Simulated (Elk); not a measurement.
# A metal with nuclear charge 38.83 (Sr–Y)

In a virtual crystal each site holds one averaged atom with a fractional nuclear charge, a model of a random alloy or of doping without local disorder.

Elk 11.2.3 (with local patches), all-electron APW+lo, LDA, scalar-relativistic bands, R·Kmax = 7.5, lmax = 8, energies extrapolated to zero smearing, Fermi–Dirac smearing of 0.054 eV, spheres of 2.60 bohr, meshes bcc 14×14×14, fcc 13×13×13, hcp 12×12×7; all structures at 32.29 Å³/atom, hcp at c/a = 1.62. For eight real non-magnetic metals such differences agreed with a second LAPW code within 2 meV/atom on the same meshes, but the meshes themselves leave up to 10 meV/atom. N(EF) comes from the interpolated density of states. The volume was set, not relaxed.

```
structure  E − E(bcc, no spin) (meV/atom)  N(EF), interpolated DOS (states/eV/atom)
      bcc                             0.0                                      2.20
      fcc                               ?                                      1.66
      hcp                           -94.6                                         ?
```

(1) What belongs in the row "fcc", column "E − E(bcc, no spin) (meV/atom)"?

(2) Fill in "N(EF), interpolated DOS (states/eV/atom)" for the row "hcp".

Results:

(1) -84.9.

(2) 1.91.

Time and hardware: 3 timed runs behind this needed 16 to 39 s of wall time each, on one thread of Arm Neoverse N1. Launch command: `OMP_NUM_THREADS=1 elk`. The hosts were shared with other jobs, which can slow a run.
